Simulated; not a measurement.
LaGe, a known structure type with other elements, at an estimated volume

```
La Ge
1.0
     4.86516    0.00000    0.00000
     2.43258   -5.74753    0.00000
     0.00000    0.00000   -4.21856
La Ge
2 2
Cartesian
  2.4326 -4.1612 -3.1639
  4.8652 -1.5863 -1.0546
  2.4326 -0.8047 -3.1639
  4.8652 -4.9429 -1.0546
```

Method: PBE, no spin polarisation; PAW, plane waves to 420 eV, 8×8×8 Γ-centred mesh, fermi-dirac occupations (width 0.0321 eV), atoms fixed.

(1) What is the formation energy?

(2) Which atom feels the largest force, and which way?

(3) How is the charge shared?

(4) What do density and ELF say about some of the short contacts?

(5) Is the cell too large or too small?

(6) Is there a gap?

Origin: a known structure type with other elements, at an estimated volume, so it need not be a known compound. Caveats: f levels without a U or exact exchange are poorly placed.

Answers

(1) -0.78 eV an atom against the elements' usual phases (free molecules for gases, crystals otherwise, with no correction for O₂ or N₂), so it is bound against them; other compounds may still compete. Relaxing would lower it.

(2) The largest is on Ge4 (and as large on other atoms): 0.63 eV/Å, components (0.00, 0.63, 0.00). It makes 127° with the line to a nearest neighbour, Ge3 at 2.65 Å.

(3) Bader charges in e: La +1.15, Ge -1.15. In the mean La gives up most and Ge takes most.

(4) Ge–Ge at 2.65 Å: least valence density 0.34 e/Å³ and ELF 0.59 there. La–Ge at 3.31 Å: least valence density 0.14 e/Å³ and ELF 0.17 there. La–La at 3.81 Å: least valence density 0.08 e/Å³ and ELF 0.07 there. These are pseudo-fields; inside the PAW spheres they differ from the all-electron ones.

(5) The pressure is -4.3 GPa (compression positive), so with the atoms held at these fractions the cell would first shrink. The principal stresses -6.3, -3.8, -2.7 GPa differ, so its shape would change too.

(6) It is a metal, with about 4.2 states/eV a cell as the mean within 0.25 eV of the Fermi level, mostly La d (69 %) and Ge p (16 %).

Time and hardware: the run behind this (4 atoms in its input) took 55 s (wall time) on one thread (processor not recorded). The program was a development build.
